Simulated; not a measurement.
CsCl, DFT, r2SCAN, PAW with the program's default frozen-core files, scalar-relativistic, run on 1 thread of Arm Neoverse V2 on a shared host.

The structure comes from a relaxation in the same program, started in the zincblende type, and has space group F-43m. Whether it is a known phase or the ground state wasn't checked.

Command: `dft run input.yaml --threads 1 --pin off --max-ram 2048MiB --backend cpu --events-out ev --progress --plain --runs-dir out`

```yaml
crystal:
  lattice:
    - [0.0, 3.9102393445, 3.9102393445]
    - [3.9102393445, 0.0, 3.9102393445]
    - [3.9102393445, 3.9102393445, 0.0]
  atoms:
    - { symbol: Cs, position: [0.0, 0.0, 0.0] }
    - { symbol: Cl, position: [0.25, 0.25, 0.25] }
kpoints:
  mp_grid: { grid: [10, 10, 10] }
  band_path:
    path:
      - [0.0, 0.0, 0.0]
      - [-0.5, -0.5, 0.0]
      - [-0.375, -0.375, 0.25]
      - [-0.375, 0.0, 0.375]
      - [0.0, 0.0, 0.0]
      - [0.0, 0.0, 0.5]
      - [-0.5, -0.25, 0.25]
      - [-0.5, -0.5, 0.0]
    npoints: 5
scf:
  occupations: { method: fermi_dirac, width: 0.03 }
hamiltonian:
  xc: r2scan
  pseudopotentials: { kind: paw }
output:
  forces: true
  stress: true
  eigenvalues: true
  efg: { contact_densities: true }
```

Problem. How large is the problem that the program sets up?

Solution. 47 irreducible k-points, 3071 plane waves at Γ, 12 bands.

Problem. Estimate the wall time.

Solution. 19 s of wall time for 6 SCF iterations. Times on shared machines scatter by tens of per cent.

Problem. And the same cell and mesh by full-potential LAPW, asked for forces, stress, eigenvalues and the same band path, on the same hardware?

Solution. 20 s.
